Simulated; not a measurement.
# Zr₂CrN₂: a bulk modulus from differences

It was reached by relaxing an invented guess, and it needn't be the stable form of this composition.

Method: DFT PBE, scalar-relativistic, plane waves, PAW. The final run on the 10-atom cell used 420 eV, a Γ-centred 10×10×4 mesh, 0.10 eV smearing and no spin polarisation.

```xyz
10
Lattice="3.2064 0.0000 0.0000 0.0000 3.2064 0.0000 0.0000 0.0000 11.9085" Properties=species:S:1:pos:R:3 pbc="T T T"
Zr    0.0000    1.6032   10.7093
Zr    0.0000    1.6032    3.5039
Zr    1.6032    0.0000    8.4046
Zr    1.6032    0.0000    1.1992
Cr    0.0000    1.6032    6.5359
Cr    1.6032    0.0000    5.3727
N     0.0000    1.6032    8.4991
N     0.0000    1.6032    1.1392
N     1.6032    0.0000   10.7693
N     1.6032    0.0000    3.4095
```

The cell was set to several volumes, with shape and atoms relaxed at each where symmetry leaves them free. Pressure is positive in compression, and energies count from the lowest row. No row has a gap on its mesh.

| row | V (Å³/atom) | P (GPa) | ΔE (meV/atom) |
| --- | --- | --- | --- |
| 1 | 10.774 | 40.29 | 165.1 |
| 2 | 11.141 | ? | ? |
| 3 | 11.508 | 16.96 | 36.8 |
| 4 | 11.876 | 7.80 | 8.7 |
| 5 | 12.243 | 0.00 | 0.0 |
| 6 | 12.610 | -6.66 | 7.8 |
| 7 | 12.977 | -12.33 | 29.8 |
| 8 | 13.467 | -18.57 | 77.3 |

Problem. Find B = −V·ΔP/ΔV from rows 4 and 6 and from rows 1 and 3, and from the two its slope B′ and its value B0 at zero pressure.

Solution. Rows 4 and 6 give −(11.876 + 12.610)/2 × (-6.66 − (7.80))/(12.610 − 11.876) = 241.2 GPa at a mean pressure of 0.57 GPa. Rows 1 and 3 give −(10.774 + 11.508)/2 × (16.96 − (40.29))/(11.508 − 10.774) = 354.1 GPa at a mean pressure of 28.62 GPa. So B′ = (354.1 − 241.2)/(28.62 − (0.57)) = 4.02 and B0 = 241.2 − 4.02 × (0.57) = 238.9 GPa. A third-order Birch–Murnaghan fit to all the energies gives B0 = 239.5 GPa and B′ = 4.3.

Problem. Estimate the pressure and energy of row 2.

Solution. From row 5, V0 = 12.243 × (1 + (0.00)/238.9) = 12.243 Å³/atom. Murnaghan's form P = (B0/B′)·[(V0/V)^B′ − 1] gives (238.9/4.02) × [(12.243/11.141)^4.02 − 1] = 27.40 GPa; the computed pressure is 27.70 GPa, so the estimate is off by -0.30 GPa. The work of compression from row 3, with the mean of the two pressures, gives ΔE = 36.8 + (27.40 + 16.96)/2 × (11.508 − 11.141)/160.2 × 1000 = 87.6 meV/atom (1 eV/Å³ = 160.2 GPa); the computed value is 87.6 meV/atom.

Trial moments died out on the coarse mesh, so the last step has no spin; another magnetic start might hold. All volumes keep the k mesh of the relaxed cell. A later test with randomly moved atoms came back to the same energy, though modes that don't fit the test's cell weren't probed.

Wall-clock times with 10 atoms in the input, where recorded: PBE cell relaxation (2 runs), 28 to 90 s each; PBE fixed-volume relaxation (7 runs), 59 to 85 s each. They ran on one thread of Intel Xeon 6975P-C (Granite Rapids). Launch command: `dft run input.yaml --threads 1 --pin off --max-ram 2560MiB --backend cpu --events-out ev --progress --plain --runs-dir out`. The times give a sense of scale, and aren't a controlled comparison. The hosts were shared, and the program was a development build.
